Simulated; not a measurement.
Input

```yaml
crystal:
  lattice:
    - [2.6715177672, 0.0, 0.0]
    - [0.0, 2.6715177672, 0.0]
    - [0.0, 0.0, 2.6715177672]
  atoms:
    - { symbol: As, position: [0.0, 0.0, 0.0] }
hamiltonian:
  xc: r2scan
  pseudopotentials:
    kind: paw
    paw:
      As: "pseudopotentials/As.paw"
basis:
  ecutwfc: 500
  fft_grid_basis: typed
kpoints:
  mp_grid: { grid: [13, 13, 13], shift: [0, 0, 0] }
magnetization:
  spin_polarized: false
scf:
  occupations: { method: fermi_dirac, width: 0.1 }
  lower_state_search: "off"
output:
  stress: true
```

Output

```
Engine: dft, x86_64-unknown-linux-gnu
Pseudopotentials: kind: paw
Pseudopotential: As, paw, valence charge 15, recommended cutoff 500 eV (meta_gga) 
Functional definition: r2SCAN
  parameter k0 = 0.174
  parameter k1 = 0.065
  parameter a1 = 4.9479
  exchange = r2scan_x(k0 = k0, k1 = k1, a1 = a1)
  correlation = r2scan_c
Crystal: 1 atoms, lattice volume = 19.067 Å³
Basis set: ecut = 500 eV, 461 PW (Γ), exchange–correlation on 80×80×80 points (64 copies of the dense FFT grid, shifted against one another)
Bands: 12, of which v1, the nominal top of the filled ones, is band 8 counted from 1 (7 counted from 0)
Symmetry: 48 space group operations
Space group: Pm-3m (ITA 221), of the structure as read, at distance tolerance 2.7e-5 Å
k-points: 84 of 2197
Non-local potential: As, projectors of the file, l = 0: 2, l = 1: 2, l = 2: 3, l = 3: 1
PAW form: soft (Blöchl's): semilocal exchange-correlation on the pseudo side does not see the compensation charge
PAW frozen core: As, regenerated for the run's functional (the file was generated under x = pbe(κ = 0.804, μ = 0.2195149727645171), c = pbe(β = 0.06672455060314922))
PAW one-centre angular grid: As, 590 points (default); XC on 160 Gauss nodes
Initial density: superposition of atomic densities (neutral atoms: chi_scale 0, normalization atom), corrected by the library's trained network
Initial wavefunctions: pseudopotential atomic-orbital guess
Functional: x = r2scan, c = r2scan; τ floored in thin density (d = 2e-4 eV/Å³)
SCF iter   1: F=-4864.427436 eV  HF=-4864.416409 eV  |F-HF|=1.10e-2  |Δ(HF+E_count)|=         —  Δρ=3.07e-3  dr2=1.42e-3  dr2_τ=9.14e-4  ethr=1.77e-3  ⟨swp⟩=5.1  Hψ=6359  notcnv=0
SCF iter   2: F=-4864.429470 eV  HF=-4864.429200 eV  |F-HF|=2.70e-4  |Δ(HF+E_count)|=   1.28e-2  Δρ=2.30e-3  dr2=9.33e-4  dr2_τ=1.06e-5  ethr=9.44e-6  ⟨swp⟩=2.0  Hψ=3002  notcnv=0  defer=22
SCF iter   3: F=-4864.429531 eV  HF=-4864.429482 eV  |F-HF|=4.91e-5  |Δ(HF+E_count)|=   2.82e-4  Δρ=9.36e-4  dr2=1.39e-4  dr2_τ=2.43e-6  ethr=6.22e-6  ⟨swp⟩=1.4  Hψ=1427  notcnv=0  defer=22
SCF iter   4: F=-4864.429537 eV  HF=-4864.429537 eV  |F-HF|=2.33e-8  |Δ(HF+E_count)|=   5.55e-5  Δρ=6.63e-5  dr2=5.29e-7  dr2_τ=2.02e-8  ethr=9.23e-7  ⟨swp⟩=2.1  Hψ=1481  notcnv=0  defer=22
SCF iter   5: F=-4864.429537 eV  HF=-4864.429537 eV  |F-HF|=4.97e-9  |Δ(HF+E_count)|=   1.77e-8  Δρ=1.01e-5  dr2=2.21e-8  dr2_τ=2.31e-10  ethr=3.52e-9  ⟨swp⟩=2.0  Hψ=1613  notcnv=0  defer=22
SCF iter   6: F=-4864.429537 eV  HF=-4864.429537 eV  |F-HF|=2.36e-11  |Δ(HF+E_count)|=   1.14e-9  Δρ=3.81e-7  dr2=2.32e-11  dr2_τ=1.91e-12  ethr=1.47e-10  ⟨swp⟩=1.4  Hψ=3030  notcnv=0
SCF 1 converged in 6 iterations: F = -4864.429537 eV  dr2 = 2.32e-11
SCF converged after 6 iterations
Free energy (F): -4864.429537 eV
Harris-Foulkes:  -4864.429537 eV  (|F-HF|=2.36e-11)
Internal energy: -4864.421470 eV  (E = F + TS)
E sigma→0 (E₀):  -4864.425504 eV
Entropy (-TS):   -0.008067 eV (-8.067 meV/atom)
Fermi energy:    12.317498 eV
--- Per-component energies (eV) ---
  E_band       = -218.105311
  E_kinetic    = 103.226547
  E_local      = -1516.162240  (includes V_loc(G=0)·N_el)
  E_nonlocal   = -670.027321
  E_hartree    = 862.347451
  E_xc         = -74.529982
  E_vxc        = -85.025724  (∫ρ·V_xc dr)
  E_paw        = -1847.332570  (= ΣΔE_a)
  E_vpaw       = 220.680795  (= ΣTr[D̂ρ^β])
  E_aug_tail   = -0.000007  (compensation charges beyond the density's cutoff)
  E_vtau       = 4.507907  (kinetic-family band-sum trace: ∫τ·v_τ [+ j·A + Jᵃ·Aᵃ] dr)
  E_ewald      = -1720.485939
  E_core_change = -1.457408  (= ΣΔE_core)
  E_smearing   = -0.008067  (= −TS)
  E_closure    = 0.000000  (closes the sum)
  Σ components = -4864.429537   (vs F -4864.429537, Δ=0.00e0)
--- Stress (GPa, compression-positive) ---
        3.857480       0.000000       0.000000
        0.000000       3.857480       0.000000
        0.000000       0.000000       3.857480
  P = ⅓ Tr σ = 3.8575 GPa (38.575 kbar)
```

Command:

```sh
dft run input.yaml --threads 1 --pin off --max-ram 3584MiB --backend cpu --events-out ev --progress --plain --runs-dir out
```

On 1 thread of Intel(R) Xeon(R) Platinum 8259CL CPU @ 2.50GHz (Skylake/Cascade Lake) (shared host) this took about 3.2 s of wall time and 3.1 s of CPU time.
